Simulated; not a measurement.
All numbers below come from DFT PBE, scalar-relativistic, plane waves, PAW. Settings: cutoff 420 eV, Γ-centred meshes spaced at most about 0.3 Å⁻¹, and about 0.25 Å⁻¹ or finer for metals (2π included), Gaussian smearing. No spin polarisation.

These are static total energies at zero pressure.

Question: Order these relaxed structures of Si2Sn5 by energy, lowest first, with the energy over the lowest of them.
A.

Space group P6/mmm (No. 191). a = 5.117 Å, b = 5.117 Å, c = 8.843 Å, α = 90.00°, β = 90.00°, γ = 120.00°
| atom | site | symmetry | x | y | z |
| --- | --- | --- | --- | --- | --- |
| Si | 2c | -6m2 | 0.3333 | 0.6667 | 0.0000 |
| Sn | 4h | 3m. | 0.3333 | 0.6667 | 0.6911 |
| Sn | 1b | 6/mmm | 0.0000 | 0.0000 | 0.5000 |

B.

Space group R-3m:H (No. 166). a = 6.099 Å, b = 6.099 Å, c = 16.762 Å, α = 90.00°, β = 90.00°, γ = 120.00°
| atom | site | symmetry | x | y | z |
| --- | --- | --- | --- | --- | --- |
| Si | 3a | -3m | 0.0000 | 0.0000 | 0.0000 |
| Si | 3b | -3m | 0.3333 | 0.6667 | 0.1667 |
| Sn | 6c | 3m | 0.3333 | 0.6667 | 0.0032 |
| Sn | 9d | .2/m | 0.8333 | 0.6667 | 0.1667 |

C.

Space group P4mm (No. 99). a = 4.620 Å, b = 4.620 Å, c = 8.492 Å, α = 90.00°, β = 90.00°, γ = 90.00°
| atom | site | symmetry | x | y | z |
| --- | --- | --- | --- | --- | --- |
| Si | 1a | 4mm | 0.0000 | 0.0000 | 0.9918 |
| Si | 1b | 4mm | 0.5000 | 0.5000 | 0.5670 |
| Sn | 2c | 2mm. | 0.5000 | 0.0000 | 0.2184 |
| Sn | 2c | 2mm. | 0.5000 | 0.0000 | 0.7874 |
| Sn | 1a | 4mm | 0.0000 | 0.0000 | 0.4887 |

Answer: C (0 meV/atom), B (83 meV/atom), A (93 meV/atom). Counting Sn atoms around Si (those within 1.25 times the shortest such distance or 1.15 times the sum of covalent radii, 1.27 where that leaves under three; a plus sign parts nearer from farther groups; the shortest distance is added where it exceeds 1.18 times the sum of covalent radii; a slash parts the counts of unlike sites): C has Si 4+4 from 3.0 Å/8; B has Si 2+6/12 from 3.3 Å; A has Si 2. All come from invented guesses. The lowest form computed isn't among them: it has space group I4/mmm (No. 139), 25.1 Å³/atom and lies 20 meV/atom below the best shown. Even the lowest of the cells shown lies +0.31 eV/atom against the elements.

For metals, differences of a few meV/atom aren't resolved. Cells relaxed within their symmetry can be saddle points. Some candidate types were left out of the draw beforehand, so a known form may be missing.
